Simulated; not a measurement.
All numbers below come from DFT PBE, scalar-relativistic, plane waves, PAW. Cutoff 420 eV, Γ-centred meshes of about 0.25 Å⁻¹ or finer for metals and 0.3 Å⁻¹ for insulators (2π included), Gaussian smearing. No spin polarisation.

Relaxed structures of Ta2Al5, with energies over the first row. Coordination counts all near atoms (those within 1.25 times the shortest distance at each site; a plus sign parts nearer from farther groups; a slash parts the counts of unlike sites).

```json
{"#": "1", "form": "C2/m", "sites": "Ta 4i; Al 4i, 4i, 2a", "V (Å³/atom)": "16.3", "coordination": "Ta 12, Al 12", "ΔE (meV/atom)": "0"}
{"#": "2", "form": "Cmmm", "sites": "Ta 4j; Al 8p, 2b", "V (Å³/atom)": "17.3", "coordination": "Ta 12, Al 10/9+1", "ΔE (meV/atom)": "80"}
```

A further structure, relaxed alike:

```cif
data_structure
_symmetry_space_group_name_H-M 'P 1'
_symmetry_Int_Tables_number 1
_cell_length_a 9.3421
_cell_length_b 9.3421
_cell_length_c 2.8366
_cell_angle_alpha 90.000
_cell_angle_beta 90.000
_cell_angle_gamma 90.000
_cell_volume 247.56
loop_
_atom_site_label
_atom_site_type_symbol
_atom_site_fract_x
_atom_site_fract_y
_atom_site_fract_z
_atom_site_occupancy
Ta1 Ta 0.68082 0.81918 0.50000 1
Ta2 Ta 0.31918 0.18082 0.50000 1
Ta3 Ta 0.81918 0.31918 0.50000 1
Ta4 Ta 0.18082 0.68082 0.50000 1
Al1 Al 0.50000 0.00000 0.00000 1
Al2 Al 0.94044 0.79200 0.00000 1
Al3 Al 0.05956 0.20800 0.00000 1
Al4 Al 0.29201 0.44044 0.00000 1
Al5 Al 0.70800 0.55956 0.00000 1
Al6 Al 0.00000 0.50000 0.00000 1
Al7 Al 0.20800 0.94044 0.00000 1
Al8 Al 0.79200 0.05956 0.00000 1
Al9 Al 0.44044 0.70800 0.00000 1
Al10 Al 0.55956 0.29201 0.00000 1
```

Task: Place it among the others.

Result: It falls between rows 1 and 2, 29 meV/atom above row 1, with space group P4/mbm (No. 127) and 17.7 Å³/atom. Counting all near atoms, this cell has Ta 12, Al 10 and row 1 has Ta 12, Al 12. Ta is surrounded by 10 Al at 2.78–2.85 Å and 2 Ta at 2.84 Å; Al on a site of symmetry mmm is surrounded by 4 Ta at 2.78 Å and 6 Al at 2.78–2.84 Å; Al on a site of symmetry m is surrounded by 5 Al at 2.78–2.86 Å, 4 Ta at 2.82–2.85 Å and 1 Al at 3.07 Å.

The k mesh leaves some 4 meV/atom of noise in the energy of each metallic cell. These runs have no spin–orbit coupling, which can matter for Ta. With atoms moved at random, row 2 (by 33 meV/atom) fell into a lower structure and row 1 came back. The further cell had no clear such test and can be a saddle point.

Wall times, where recorded: PBE cell relaxation (3 runs, 7 to 14 atoms), 96 s to 2.5 min each on one thread; PBE phonon run, 13 min on 3 threads. They ran on Intel Xeon Platinum 8259CL (Skylake/Cascade Lake). Launch command of the longest: `dft run input.yaml --threads 3 --pin off --max-ram 7680MiB --backend cpu --events-out ev --progress --plain --runs-dir out`. The times give a sense of scale, and aren't a controlled comparison. The hosts were shared with other jobs. The program was a development build.
